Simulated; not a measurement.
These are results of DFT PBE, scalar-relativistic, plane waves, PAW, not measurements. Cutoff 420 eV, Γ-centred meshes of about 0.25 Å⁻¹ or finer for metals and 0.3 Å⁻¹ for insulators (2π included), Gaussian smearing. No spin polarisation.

These are static total energies at zero pressure.

Two forms of TaIn4 were relaxed alike.

A.

```
Ta In
1.0
     6.67978    0.00000    0.00000
     0.00000    6.67978    0.00000
     0.00000    0.00000    5.61967
Ta In
2 8
Direct
  0.00000 0.00000 0.25000
  0.00000 0.00000 0.75000
  0.33994 0.78726 0.50000
  0.21274 0.66006 0.00000
  0.78726 0.33994 0.00000
  0.33994 0.21274 0.00000
  0.78726 0.66006 0.50000
  0.66006 0.21274 0.50000
  0.21274 0.33994 0.50000
  0.66006 0.78726 0.00000
```

B.

```
Ta In
1.0
     7.76493    0.00000    0.00000
     0.00000    7.76493    0.00000
     0.00000    0.00000    3.10281
Ta In
1 4
Direct
  0.00000 0.00000 0.50000
  0.68365 0.00000 0.00000
  0.31635 0.00000 0.00000
  0.00000 0.68365 0.00000
  0.00000 0.31635 0.00000
```

Question: Which would you expect to be lower, and how large is the difference?

Answer: A is lower, by 18 meV/atom. A has space group P4/mcc (No. 124), 25.1 Å³/atom and no gap on its mesh; B has space group P4/mmm (No. 123), 37.4 Å³/atom and no gap. Counting all near atoms (those within 1.25 times the shortest distance at each site; a plus sign parts nearer from farther groups), A has Ta 10, In 6+3 and B has Ta 10, In 5+2. The denser one is the lower, and pressure would at first widen the difference. Even the lower one lies +0.26 eV/atom against the reference forms of the elements (uncorrected), so neither is stable at this level. In A, Ta has 2 Ta at 2.81 Å and 8 In at 3.02 Å; around In lie 2 Ta at 3.02 Å and 4 In at 3.06–3.11 Å. In B, around Ta lie 8 In at 2.91 Å and 2 Ta at 3.10 Å; around In lie 1 In at 2.85 Å, 2 Ta at 2.91 Å, 2 In at 3.10 Å and 2 In at 3.47 Å. Both come from trial cells of a structure search, whose lowest cell (P4/nmm, 25.1 Å³/atom) lies 158 meV/atom below the lower of the two.

For metals, differences of a few meV/atom aren't resolved. Spin–orbit coupling, which can matter for Ta, is left out. Cells relaxed within their symmetry can be saddle points. Some types were kept out of the candidates beforehand, so the set may lack a known form.

Time and hardware: 3 of the runs behind this (PBE cell relaxation; inputs of 5 to 10 atoms) took 71 s to 11 min of wall time each, on one thread of Arm Neoverse V2. Launch command: `dft run input.yaml --threads 1 --pin off --max-ram 2560MiB --backend cpu --events-out ev --progress --plain --runs-dir out`. The hosts were shared with other jobs. The program was a development build.
